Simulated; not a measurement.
# The 2H-MoTe2 bilayer (2H stacking) under a gate

Aim: charge, voltage and capacitance of the 2H-MoTe2 bilayer (2H stacking) in a field-effect set-up.

Main program and level: unnamed code; plane-wave DFT, PBE-D3(BJ), built-in PAW (set soft_1); PAW set soft_1, in the first sound run; inputs show where later runs differ.

Most raw output is cut from this account.

### Step 1. Set-up

The cell holds 6 atoms: 4 Te and 2 Mo. Its edges and angles: a = 3.550 Å, b = 3.550 Å, c = 52.648 Å, α = 90.0°, β = 90.0°, γ = 120.0°. Regions: layer 1: 2H-MoTe2, 3 atoms (2 Te and 1 Mo); layer 2: 2H-MoTe2, 3 atoms (2 Te and 1 Mo). Vacuum lies along c.

### Step 2. Relaxing the slab

The starting cell is a guess, so the in-plane lattice and the atoms are relaxed first, with the slab cut off from its images along the normal.

Contents of input.yaml:

```yaml
crystal:
  lattice:
    - [3.55, 0.0, 0.0]
    - [-1.775, 3.0743901834, 0.0]
    - [0.0, 0.0, 52.6482052597]
  atoms:
    - { symbol: Te, position: [0.3333333333, 0.6666666667, 0.3969745958] }
    - { symbol: Mo, position: [0.0, 0.0, 0.432817248] }
    - { symbol: Te, position: [0.3333333333, 0.6666666667, 0.4686599003] }
    - { symbol: Te, position: [0.0, 0.0, 0.5313400997] }
    - { symbol: Mo, position: [0.3333333333, 0.6666666667, 0.567182752] }
    - { symbol: Te, position: [0.0, 0.0, 0.6030254042] }
  periodic: [true, true, false]
kpoints:
  mp_grid: { grid: [12, 12, 1] }
hamiltonian:
  xc: pbe
  dispersion: d3bj
  pseudopotentials: { kind: paw, paw: { folder: soft_1 } }
scf:
  occupations: { method: fermi_dirac, width: 0.05 }
  convergence: { dr2_threshold: 1.0e-09 }
relax:
  f_tol: 0.004
  max_steps: 90
  cell: {}
output:
  write_potential: true
  write_density: true
  volumetric_format: npy
```

The run is started by

```sh
dft run input.yaml --threads 4 --pin off --max-ram 16384MiB --backend cpu --events-out ev --progress --plain --runs-dir out
```

It took 82 s on 4 threads of Arm Neoverse V1, shared host; peak memory 1.3 GiB; 5.4 min of CPU time.

Relaxation path:

| step | energy less that of the first step (eV) | largest force component (eV/Å) | volume (Å³) |
| --- | --- | --- | --- |
| 1 | 0.0000 | 1.0778 | 574.61 |
| 2 | 0.1567 | 1.7660 | 562.40 |
| 3 | -0.2156 | 0.2393 | 560.10 |
| 4 | -0.2287 | 0.0154 | 558.13 |
| 5 | -0.2287 | 0.0140 | 558.76 |
| 6 | -0.2288 | 0.0127 | 558.46 |
| 7 | -0.2288 | 0.0012 | 558.66 |
| 8* | -0.2280 | 0.0012 | 558.66 |

Relaxation steps marked * repeat the geometry before them on a plane-wave basis chosen anew for their cell, so energy and pressure can jump there. Relaxation step 2 was tried and not accepted.

Forces are held to the 12 operations that the run works with; a distortion that breaks them can't arise in this run.

| cell as run | before | after | change |
| --- | --- | --- | --- |
| a (Å) | 3.550 | 3.500 | -1.4 % |
| b (Å) | 3.550 | 3.500 | -1.4 % |

The atoms that moved most (Å, along periodic axes as changes of fractional coordinates times the final cell, across vacuum about the mean position):

| atom | dx | dy | dz | length |
| --- | --- | --- | --- | --- |
| Te6 | 0.000 | 0.000 | -0.181 | 0.181 |
| Te1 | 0.000 | 0.000 | 0.181 | 0.181 |
| Mo2 | 0.000 | 0.000 | 0.111 | 0.111 |
| Mo5 | 0.000 | 0.000 | -0.111 | 0.111 |
| Te4 | 0.000 | 0.000 | -0.042 | 0.042 |
| Te3 | 0.000 | 0.000 | 0.042 | 0.042 |

Final coordinates:

```xyz
6
Lattice="3.5004 0.0000 0.0000 -1.7502 3.0314 0.0000 0.0000 0.0000 52.6482" Properties=species:S:1:pos:R:3
Te    0.0000    2.0210   21.0814
Mo    0.0000    0.0000   22.8977
Te    0.0000    2.0210   24.7158
Te    0.0000    0.0000   27.9324
Mo    0.0000    2.0210   29.7505
Te    0.0000    0.0000   31.5668
```

The lattice constant a goes from 3.550 to 3.500 Å.

### Step 3. Gated layer, added electrons 0

The slab is cut off from its images along the normal. A charged sheet stands for each gate, the layer takes the opposite charge, and a barrier ahead of the sheet keeps electrons from leaking to it. The uncharged case sets the zero; a dense mesh is needed because few carriers fill a small part of the zone.

The cell differs from the one that the last finished run ended in (c 52.648 → 51.285 Å).

Contents of input.yaml:

```yaml
crystal:
  lattice:
    - [3.5003932629, 0.0, 0.0]
    - [-1.7501966314, 3.0314294889, 0.0]
    - [0.0, 0.0, 51.2854294281]
  atoms:
    - { symbol: Te, position: [0.3333333333, 0.6666666667, 0.3977737971] }
    - { symbol: Mo, position: [0.0, 0.0, 0.4331889757] }
    - { symbol: Te, position: [0.3333333333, 0.6666666667, 0.4686395646] }
    - { symbol: Te, position: [0.0, 0.0, 0.5313604354] }
    - { symbol: Mo, position: [0.3333333333, 0.6666666667, 0.5668110243] }
    - { symbol: Te, position: [0.0, 0.0, 0.6022262029] }
  periodic: [true, true, false]
  symmetry: { detect: true }
kpoints:
  mp_grid: { grid: [48, 48, 1] }
  band_path:
    path: [[0, 0, 0], [0.5, 0, 0], [0.33333333, 0.33333333, 0], [0, 0, 0]]
    npoints: 16
hamiltonian:
  xc: pbe
  dispersion: d3bj
  pseudopotentials: { kind: paw, paw: { folder: soft_1 } }
scf:
  occupations: { method: fermi_dirac, width: 0.02585 }
  convergence: { dr2_threshold: 1.0e-10 }
output:
  forces: true
  eigenvalues: true
  dos: { projected: true, e_range: [-3, 3], de: 0.01 }
  write_potential: true
  write_density: true
  volumetric_format: npy
  elf: true
external_charges:
  - { charge: 0, barrier: 10, axis: 3, height: 34.385, sigma: 0.25 }
```

Wall time 6.7 min (4 threads); peak memory 4 GiB; 27 min of CPU time.

Numbers from this step:

| Item | Value |
| --- | --- |
| gap along the path | 0.8316 eV |
| smallest direct gap along the path | 1.141 eV |
| gap, the smaller of path and mesh | 0.8295 eV |
| potential beyond the upper barrier and gate, less the barrier, from the Fermi level | 4.188 eV |

Running mean over a fixed 2.7 Å (it still follows the layers) of the planar mean; beyond a gate it holds the 10 eV model barrier. Electron's electrostatic potential energy less the Fermi level against z:

| z (Å) | electron's electrostatic potential energy less the Fermi level (eV) |
| --- | --- |
| 4 | 4.26 |
| 5 | 4.26 |
| 6 | 4.26 |
| 7 | 4.26 |
| 8 | 4.26 |
| 9 | 4.26 |
| 10 | 4.26 |
| 11 | 4.26 |
| 12 | 4.26 |
| 13 | 4.26 |
| 14 | 4.26 |
| 15 | 4.26 |
| 16 | 4.26 |
| 17 | 4.23 |
| 18 | 3.77 |
| 19 | 0.229 |
| 20 | -3.94 |
| 21 | -8.47 |
| 22 | -9.05 |
| 23 | -9.26 |
| 24 | -5.69 |
| 25 | -2.34 |
| 26 | -1.96 |
| 27 | -4.53 |
| 28 | -8.92 |
| 29 | -9.03 |
| 30 | -9.15 |
| 31 | -4.99 |
| 32 | -0.993 |
| 33 | 3.45 |
| 34 | 7.71 |
| 35 | 11.5 |
| 36 | 14.1 |
| 37 | 14.2 |
| 38 | 14.2 |
| 39 | 14.2 |
| 40 | 14.2 |
| 41 | 14.2 |
| 42 | 14.2 |
| 43 | 14.2 |
| 44 | 14.2 |
| 45 | 14.2 |
| 46 | 14.2 |
| 47 | 14.2 |

The density of states has structure finer than the step of the table below, so its rows give means over 0.1 eV, whole bins alone (the curve runs from -3 to 2.41 eV). Peaks (eV: height): -2.41: 11.3, -2.38: 12.6, -1.23: 11.6, 0.92: 10.2, 1.03: 11.5, 1.20: 18.5, 1.35: 10.7.

Table of density of states by energy, zero at the Fermi level of the run, which the smearing sets inside the gap; means over each step:

| energy (eV) | density of states (states/eV a cell) |
| --- | --- |
| -2.9 | 5.70 |
| -2.8 | 5.07 |
| -2.7 | 3.97 |
| -2.6 | 3.56 |
| -2.5 | 3.39 |
| -2.4 | 7.85 |
| -2.3 | 6.90 |
| -2.2 | 8.41 |
| -2.1 | 7.78 |
| -2.0 | 7.40 |
| -1.9 | 6.85 |
| -1.8 | 8.38 |
| -1.7 | 6.51 |
| -1.6 | 6.18 |
| -1.5 | 6.28 |
| -1.4 | 5.14 |
| -1.3 | 6.48 |
| -1.2 | 5.71 |
| -1.1 | 4.57 |
| -1.0 | 6.14 |
| -0.9 | 7.93 |
| -0.8 | 4.90 |
| -0.7 | 4.14 |
| -0.6 | 1.43 |
| -0.5 | 0.866 |
| -0.4 | 0.427 |
| -0.3 | 0 |
| -0.2 | 0 |
| -0.1 | 0 |
| 0.0 | 0 |
| 0.1 | 0 |
| 0.2 | 0 |
| 0.3 | 0 |
| 0.4 | 0.451 |
| 0.5 | 1.66 |
| 0.6 | 2.31 |
| 0.7 | 4.89 |
| 0.8 | 4.74 |
| 0.9 | 6.50 |
| 1.0 | 9.76 |
| 1.1 | 7.39 |
| 1.2 | 11.2 |
| 1.3 | 9.26 |
| 1.4 | 7.30 |
| 1.5 | 6.38 |
| 1.6 | 6.54 |
| 1.7 | 3.94 |
| 1.8 | 6.43 |
| 1.9 | 6.90 |
| 2.0 | 4.65 |
| 2.1 | 3.47 |
| 2.2 | 3.05 |
| 2.3 | 2.82 |

Projected DOS per atom over height of the atomic layer and energy from the Fermi level. Layers: Te Mo Te Te Mo Te from below.

Values in states/eV, 22 rows by 6 columns, each cell a mean:
```
0.37 0.53 0.45 0.45 0.53 0.37
0.46 0.79 0.59 0.59 0.79 0.46
0.61 1.42 0.87 0.87 1.42 0.61
0.74 1.57 0.53 0.53 1.57 0.74
0.81 2.98 0.60 0.60 2.98 0.80
0.71 3.02 0.54 0.54 3.02 0.71
0.37 2.10 0.36 0.36 2.10 0.37
0.16 0.89 0.23 0.23 0.89 0.16
0.02 0.09 0.03 0.03 0.09 0.02
0.00 0.00 0.00 0.00 0.00 0.00
0.00 0.00 0.00 0.00 0.00 0.00
0.01 0.11 0.10 0.10 0.11 0.01
0.24 0.86 0.34 0.34 0.86 0.23
0.63 1.83 0.75 0.76 1.83 0.63
0.58 1.64 0.46 0.46 1.65 0.59
0.69 1.51 0.54 0.54 1.50 0.68
0.82 1.55 0.78 0.78 1.54 0.82
1.02 1.74 0.95 0.95 1.74 1.02
1.23 1.56 1.15 1.15 1.56 1.22
0.88 1.32 0.97 0.98 1.32 0.88
0.45 0.92 0.46 0.46 0.92 0.45
0.65 1.30 0.68 0.68 1.30 0.65
```
Columns: height of the atomic layer (Å) from 20.4 to 30.9 (not evenly spaced); rows upwards: energy from the Fermi level (eV) from -2.98 to 2.42.

Electronic bands along the path, in eV, zero at the Fermi level of the run, which the smearing sets inside the gap:

| point | band 43 | band 44 | band 45 | band 46 | band 47 | band 48 | band 49 | band 50 |
| --- | --- | --- | --- | --- | --- | --- | --- | --- |
| Γ | -1.38 | -1.38 | -1.29 | -0.41 | 2.54 | 2.54 | 2.65 | 2.65 |
| halfway | -1.55 | -1.49 | -1.45 | -1.32 | 0.85 | 1.13 | 1.53 | 1.62 |
| M | -1.39 | -1.37 | -0.90 | -0.70 | 0.91 | 0.95 | 1.14 | 1.35 |
| halfway | -2.39 | -2.18 | -0.85 | -0.69 | 0.85 | 0.94 | 1.38 | 1.55 |
| K | -2.36 | -2.36 | -0.67 | -0.51 | 0.63 | 0.63 | 0.91 | 1.50 |
| halfway | -1.49 | -1.40 | -1.18 | -1.08 | 0.51 | 0.92 | 1.25 | 1.32 |
| Γ | -1.38 | -1.38 | -1.29 | -0.41 | 2.54 | 2.54 | 2.65 | 2.65 |

Electrostatic potential energy in the ca plane at fractional y = 0.667, with atoms of Te and Mo within 0.2 Å of it. With pseudopotentials it is smooth inside the atoms' cores, unlike the true potential.

Values in eV, 5 rows by 16 columns, each cell a mean:
```
  0   0   0   0   0   0  -2  -4  -9 -12  -4  -3  -1  -8 -14  -4
  0   0   0   0   0   0  -5 -12  -8  -9 -10  -9  -2  -6 -10  -9
  0   0   0   0   0  -1 -21 -24 -13  -6 -26 -25  -4  -2  -5 -32
  0   0   0   0   0  -1 -22 -13 -16  -6 -22 -21  -4  -1  -5 -35
  0   0   0   0   0  -1 -11 -24  -8  -7 -19 -18  -2  -4  -7 -17
```
Columns run along c (16.0 Å, from fractional 0.26 to 0.57 of the cell; values clipped at the 3rd and 97th percentile), rows up along a (3.5 Å). Atoms in or near the plane, at fractional coordinates: Te at (0.40, 0.33), Te at (0.47, 0.33), Mo at (0.57, 0.33).

Valence density in the ca plane at fractional y = 0.667, with atoms of Te and Mo within 0.2 Å of it. It is the smooth field of the valence electrons, not physical close to the nuclei.

Ten steps, logarithmic in the rise over the least value, from '0' (0 e/Å³) to '9' (16 e/Å³), each cell a mean:
```
00000000000000000011111222221111000012222211
00000000000000000001111223211111000112332211
00000000000000000112222222222221100012222222
00000000000000001233432221223343210011122234
00000000000000001357863211235776321000112357
00000000000000001369984211236998421000112468
00000000000000001368974211236897421000112367
00000000000000001245643211224564311001112246
00000000000000000122322222222222110011222222
```
Columns run along c (16.0 Å, from fractional 0.26 to 0.57 of the cell), rows up along a (3.5 Å). Atoms in or near the plane, at fractional coordinates: Te at (0.40, 0.33), Te at (0.47, 0.33), Mo at (0.57, 0.33).

ELF in the ca plane at fractional y = 0.667, with atoms of Te and Mo within 0.2 Å of it. It is the smooth field of the valence electrons, not physical close to the nuclei.

Ten even steps from '0' (0.00) to '9' (0.84), each cell a mean:
```
00000000000000001234443222224443211377656643
00000000000000000112332123212332101477656653
00000000000000023566664222235665521267666532
00000000000001478875556522366556762135565334
00000000000014799852125532453213684101343368
00000000000025899730014532442001586100122476
00000000000025899741014532452002685101232377
00000000000013689864346532465335773113454347
00000000000000246776666322256666741246666422
```
Columns run along c (16.0 Å, from fractional 0.26 to 0.57 of the cell), rows up along a (3.5 Å). Atoms in or near the plane, at fractional coordinates: Te at (0.40, 0.33), Te at (0.47, 0.33), Mo at (0.57, 0.33).

The gap, the smaller of path and mesh, is 0.829 eV.

### Step 4. Gated layer, added electrons 1×10¹³ per cm²

input.yaml, the sections that differ from step 3:

```yaml
total_charge: -0.010611
kpoints:
  mp_grid: { grid: [48, 48, 1] }
output:
  forces: true
  eigenvalues: true
  write_potential: true
  write_density: true
  volumetric_format: npy
external_charges:
  - { charge: 0, barrier: 10, axis: 3, height: 34.385, sigma: 0.25 }
  - { charge: 0.010611, axis: 3, height: 35.885, sigma: 0.5 }
# crystal, hamiltonian, scf: as in step 3
```

Run time: 5.8 min. Hardware: 4 threads; peak memory 3.9 GiB; 23 min of CPU time.

This step gave:

| Item | Value |
| --- | --- |
| energy at zero smearing | -37836.7056 eV |
| potential beyond the upper barrier and gate, less the barrier, from the Fermi level | 3.118 eV |

Against the uncharged case this takes +1.07 V.

### Step 5. Gated layer, added electrons 3×10¹³ per cm²

Edit input.yaml of step 4 so:

```diff
@@ -14,3 +14,3 @@
   symmetry: { detect: true }
-total_charge: -0.010611
+total_charge: -0.031834
 kpoints:
@@ -32,2 +32,2 @@
   - { charge: 0, barrier: 10, axis: 3, height: 34.385, sigma: 0.25 }
-  - { charge: 0.010611, axis: 3, height: 35.885, sigma: 0.5 }
+  - { charge: 0.031834, axis: 3, height: 35.885, sigma: 0.5 }
```

The job ended after 6.5 min (4 threads; peak memory 4 GiB; 26 min of CPU time).

Against the uncharged case this takes +2.45 V.

### Step 6. Gated layer, added electrons 6×10¹³ per cm²

Edit input.yaml of step 5 so:

```diff
@@ -14,3 +14,3 @@
   symmetry: { detect: true }
-total_charge: -0.031834
+total_charge: -0.063667
 kpoints:
@@ -32,2 +32,2 @@
   - { charge: 0, barrier: 10, axis: 3, height: 34.385, sigma: 0.25 }
-  - { charge: 0.031834, axis: 3, height: 35.885, sigma: 0.5 }
+  - { charge: 0.063667, axis: 3, height: 35.885, sigma: 0.5 }
```

Run time: 5.8 min. Hardware: 4 threads; peak memory 3.9 GiB.

Against the uncharged case this takes +4.43 V.

### Step 7. Gated layer, added electrons 10×10¹³ per cm²

Edit input.yaml of step 6 so:

```diff
@@ -14,3 +14,3 @@
   symmetry: { detect: true }
-total_charge: -0.063667
+total_charge: -0.106112
 kpoints:
@@ -32,2 +32,2 @@
   - { charge: 0, barrier: 10, axis: 3, height: 34.385, sigma: 0.25 }
-  - { charge: 0.063667, axis: 3, height: 35.885, sigma: 0.5 }
+  - { charge: 0.106112, axis: 3, height: 35.885, sigma: 0.5 }
```

It took 5.7 min on 4 threads; peak memory 4 GiB; 23 min of CPU time.

Against the uncharged case this takes +6.94 V.

### Step 8. Gated layer, added electrons -1×10¹³ per cm²

Edit input.yaml of step 7 so:

```diff
@@ -14,3 +14,3 @@
   symmetry: { detect: true }
-total_charge: -0.106112
+total_charge: 0.010611
 kpoints:
@@ -32,2 +32,2 @@
   - { charge: 0, barrier: 10, axis: 3, height: 34.385, sigma: 0.25 }
-  - { charge: 0.106112, axis: 3, height: 35.885, sigma: 0.5 }
+  - { charge: -0.010611, axis: 3, height: 35.885, sigma: 0.5 }
```

Wall time 6.9 min (4 threads); peak memory 4 GiB.

Against the uncharged case this takes -1.09 V.

### Step 9. Gated layer, added electrons -3×10¹³ per cm²

Edit input.yaml of step 8 so:

```diff
@@ -14,3 +14,3 @@
   symmetry: { detect: true }
-total_charge: 0.010611
+total_charge: 0.031834
 kpoints:
@@ -32,2 +32,2 @@
   - { charge: 0, barrier: 10, axis: 3, height: 34.385, sigma: 0.25 }
-  - { charge: -0.010611, axis: 3, height: 35.885, sigma: 0.5 }
+  - { charge: -0.031834, axis: 3, height: 35.885, sigma: 0.5 }
```

Elapsed: 7.1 min, on 4 threads; peak memory 4 GiB.

Against the uncharged case this takes -2.53 V.

### Step 10. Gated layer, added electrons -6×10¹³ per cm²

input.yaml, the sections that differ from step 9:

```yaml
total_charge: 0.063667
kpoints:
  mp_grid: { grid: [48, 48, 1] }
  band_path:
    path: [[0, 0, 0], [0.5, 0, 0], [0.33333333, 0.33333333, 0], [0, 0, 0]]
    npoints: 16
output:
  forces: true
  eigenvalues: true
  dos: { projected: true, e_range: [-3, 3], de: 0.01 }
  write_potential: true
  write_density: true
  volumetric_format: npy
  elf: true
external_charges:
  - { charge: 0, barrier: 10, axis: 3, height: 34.385, sigma: 0.25 }
  - { charge: -0.063667, axis: 3, height: 35.885, sigma: 0.5 }
# crystal, hamiltonian, scf: as in step 9
```

Wall time 7.4 min (4 threads); peak memory 4 GiB; 29 min of CPU time.

The density of states has structure finer than the step of the table below, so its rows give means over 0.2 eV, whole bins alone (the curve runs from -3 to 1.99 eV). Peaks (eV: height): -1.96: 9.97, -0.88: 12.0, -0.58: 10.0, 1.30: 10.8, 1.50: 16.2, 1.59: 20.3, 1.81: 12.0.

The density of states by energy, zero at the Fermi level; means over each step:

| energy (eV) | density of states (states/eV a cell) |
| --- | --- |
| -2.8 | 5.81 |
| -2.6 | 5.70 |
| -2.4 | 4.87 |
| -2.2 | 4.16 |
| -2.0 | 5.89 |
| -1.8 | 6.17 |
| -1.6 | 8.24 |
| -1.4 | 7.23 |
| -1.2 | 6.80 |
| -1.0 | 6.41 |
| -0.8 | 4.46 |
| -0.6 | 7.18 |
| -0.4 | 5.37 |
| -0.2 | 3.79 |
| 0.0 | 0.964 |
| 0.2 | 0 |
| 0.4 | 0 |
| 0.6 | 0 |
| 0.8 | 0.228 |
| 1.0 | 2.33 |
| 1.2 | 5.01 |
| 1.4 | 5.79 |
| 1.6 | 10.3 |
| 1.8 | 8.07 |

Against the uncharged case this takes -4.66 V.

[end of part 1 of 2]

[Logs are printed without paths, hosts, clocks, repeated set-up lines and the standing remarks that a program may print on its own settings, such as how far it seeks lower states.]

[Hosts, paths, dates, database ids (printed as entryN), source tags and the programs' standing remarks are cut or masked in the printed files.]

[Maps of the electrostatic potential energy from the program leave out the sawtooth potential of an applied field or a dipole correction, so their vacuum need not be flat; planar profiles and work functions include it.]

[The density of states shown here was stored with 400 of the rows of the run's finer table, so its peaks can read low, often by over a quarter, or be missed, and its means over a window can be off by a tenth or more.]
